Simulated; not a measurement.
# AlCu (CsCl type): the cost of one run

Program: an electronic-structure code. Level of theory: DFT PBE, with the methods named in each step. These are calculated values, not measurements.

### Step 1. Starting point

It takes space group Pm-3m (No. 221, cubic). The conventional cell has a = 2.909 Å, b = 2.909 Å, c = 2.909 Å, α = 90.00°, β = 90.00°, γ = 90.00°. Cu (site symmetry m-3m) is surrounded by 8 Al at 2.52 Å. Al (site symmetry m-3m) is surrounded by 8 Cu at 2.52 Å.

Structure file:

```cif
data_structure
_symmetry_space_group_name_H-M 'Pm-3m'
_symmetry_Int_Tables_number 221
_cell_length_a 2.9087
_cell_length_b 2.9087
_cell_length_c 2.9087
_cell_angle_alpha 90.000
_cell_angle_beta 90.000
_cell_angle_gamma 90.000
_cell_volume 24.61
loop_
_atom_site_label
_atom_site_type_symbol
_atom_site_symmetry_multiplicity
_atom_site_Wyckoff_symbol
_atom_site_fract_x
_atom_site_fract_y
_atom_site_fract_z
_atom_site_occupancy
Cu1 Cu 1 a 0.00000 0.00000 0.00000 1
Al1 Al 1 b 0.50000 0.50000 0.50000 1
```

The file gives the conventional cell by its symmetry; the runs use the cell typed in the input.

Whether this phase is the stable one at these pressures isn't tested.

Atoms are numbered in the order of the input: Cu1, Al2.

### Step 2. Cell relaxed at zero pressure, PAW

The input, input.yaml:

```yaml
crystal:
  lattice:
    - [2.9086812967, 0.0, 0.0]
    - [0.0, 2.9086812967, 0.0]
    - [0.0, 0.0, 2.9086812967]
  atoms:
    - { symbol: Cu, position: [0.0, 0.0, 0.0] }
    - { symbol: Al, position: [0.5, 0.5, 0.5] }
kpoints:
  mp_grid: { grid: [13, 13, 13] }
scf:
  occupations: { method: fermi_dirac, width: 0.08 }
hamiltonian:
  xc: pbe
  pseudopotentials: { kind: paw }
output:
  forces: true
  stress: true
relax:
  f_tol: 0.005
  max_steps: 40
  cell: {}
```

The run is started by

```bash
> dft run input.yaml --threads 1 --pin off --max-ram 2048MiB --backend cpu --events-out ev --progress --plain --runs-dir out
```

Q: Estimate wall time and peak memory on 1 thread of Arm Neoverse V2, shared host.

About 6.4 s, with a peak of 0.31 GiB.
